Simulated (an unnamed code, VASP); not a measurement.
# ZrS2 in VASP and in the unnamed code

```xyz
3
Lattice="1.7824 1.0291 5.8740 -1.7824 1.0291 5.8740 0.0000 -2.0581 5.8740" Properties=species:S:1:pos:R:3 pbc="T T T"
Zr    0.0000    0.0000   -0.0033
S     0.0000    0.0000    7.4306
S     0.0000    0.0000    4.3207
```

Change from the starting cell: uniaxial_z strain -4.8%.

Alike in both runs: task single point; functional PBE; k mesh 8 × 8 × 8; occupations fermi-dirac, width 0.02 eV; no spin polarisation.

|  | VASP | unnamed code |
| --- | --- | --- |
| version | VASP 6.6.1 | unnamed code |
| potentials or method | VASP PAW PBE potentials, release 64 (Zr_sv, S) | plane waves, PAW |
| plane-wave cutoff (eV) | 520 | 420 |
| valence electrons in the cell | 24 | 24 |

|  | VASP | unnamed code | unnamed code less VASP |
| --- | --- | --- | --- |
| pressure (GPa) | 2.5 | 2.5 | +0.05 |
| largest component of the traceless stress (GPa) | 1.74 | 1.73 | -0.017 |
| rms of the force components (eV/Å) | 0.029 | 0.030 | +0.0007 |

Atom by atom the forces differ by 0.001 eV/Å (rms over components).

Run times:

- unnamed code: 7.9 s of wall time on 4 threads (processor not recorded), started by `dft run input.yaml --threads 4 --pin off --max-ram 3686MiB --backend cpu --events-out ev --progress --plain --runs-dir out`.

Each run was timed once on a shared host, so it is rough. A run may also have computed things that aren't shown. The unnamed code was a development build.
